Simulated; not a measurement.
Computed with DFT PBE, scalar-relativistic, plane waves, PAW. All cells share a 420 eV cutoff and Γ-centred k meshes spaced about 0.3 Å⁻¹ or finer (0.25 for metals, 2π included). No spin polarisation.

Structures of ZnS7, relaxed with PBE:

A. Space group P2 (No. 3), monoclinic, a = 4.508 Å, b = 5.421 Å, c = 11.506 Å, β = 95.9°. Zn has 2 S at 2.19 Å; around S on a site of symmetry 1 lie 2 S at 2.05–2.09 Å; around S on a second site of symmetry 1 lie 2 S at 2.05–2.08 Å; S on a third site of symmetry 1 has 1 S at 2.09 Å and 1 Zn at 2.19 Å; 1 more site not described.

B. Space group R3m (No. 160), trigonal, a = 9.149 Å, c = 8.799 Å. Zn has 1 S at 2.13 Å and 3 S at 2.66 Å; around S on a site of symmetry m lie 2 S at 2.11 Å and 1 Zn at 2.66 Å; S on a second site of symmetry m is surrounded by 2 S at 2.11 Å; around S on a site of symmetry 3m lies 1 Zn at 2.13 Å.

C. Space group P4mm (No. 99), tetragonal, a = 4.788 Å, c = 8.571 Å. Around Zn lie 4 S at 2.42 Å; around S on a site of symmetry 2mm lie 2 Zn at 2.42 Å and 2 S at 2.46 Å; S on a site of symmetry m has 2 S at 2.15 Å; S on a site of symmetry 4mm has 4 S at 2.46 Å.

With PBE the energies per atom relative to A are: B +182 meV, C +282 meV.

Question: What do the differences become with r2SCAN (500 eV) at these PBE geometries?

Answer: The order stays A < B < C.

```csv
cell,group,"coarse PBE screen (meV/atom, to 10)","PBE, fine mesh (meV/atom)",r2SCAN at the PBE cell (meV/atom),r2SCAN pressure (GPa),gap PBE (eV),gap r2SCAN (eV)
A,P2,0,0,0,-1.1,1.82,2.10
B,R3m,180,182,172,-1.5,0.69,0.81
C,P4mm,240,282,304,-1.2,0.00,0.00
```

Energies count from A, gaps are read on the mesh, and pressure is positive in compression.

No dispersion correction is applied, so the spacing and binding between layers, chains or molecules are poorly described (P2, R3m, P4mm), and this can change margins and order among such cells. Kohn–Sham gaps at this level usually fall short of measured ones. A has imaginary phonons (to 51i cm⁻¹), so it is a saddle point at this level. Other cells relaxed within their symmetry can be saddle points.

Wall-clock times, where recorded: r2SCAN single point (3 runs, 8 atoms), 46 s to 1.7 min each on one thread; PBE cell relaxation (3 runs, 8 atoms), 63 s to 1.9 min each on one thread; PBE phonon run, 13 min on 3 threads. They ran on Arm Neoverse V2. Launch command of the longest: `dft run input.yaml --threads 3 --pin off --max-ram 7680MiB --backend cpu --events-out ev --progress --plain --runs-dir out`. This isn't a like-for-like benchmark. The hosts were shared with other jobs. The program was a development build.
